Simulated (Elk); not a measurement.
Fractional nuclear charges stand for the mean of neighbouring elements (the virtual-crystal approximation); no such atom exists.

Elk 11.2.3 (with local patches), all-electron APW+lo, PBE, scalar-relativistic bands, R·Kmax = 7.5, lmax = 8, energies extrapolated to zero smearing, Fermi–Dirac smearing of 0.054 eV, spheres of 2.37 bohr, meshes bcc 18×18×18, fcc 17×17×17, hcp 16×16×9; all structures at 14.12 Å³/atom, hcp at c/a = 1.62. For eight real non-magnetic metals such differences agreed with a second LAPW code within 2 meV/atom on the same meshes, but the meshes themselves leave up to 10 meV/atom. N(EF) comes from the interpolated density of states. The volume was set, not relaxed.

```csv
structure,"E − E(bcc, no spin) (meV/atom)","N(EF), interpolated DOS (states/eV/atom)"
bcc,0.0,1.71
fcc,-432.1,1.24
hcp,-554.7,0.90
```

**Question.** Which nuclear charge gives this table?

**Answer.** Z = 43.58, between Tc and Ru. Other candidates weren't computed, and some may come near.

Timing: 3 timed runs behind this took 22 to 51 s of wall time each, on one thread of AMD EPYC 7R43 (Zen 3). Launch command: `OMP_NUM_THREADS=1 elk`. The hosts were shared with other jobs, which can slow a run.
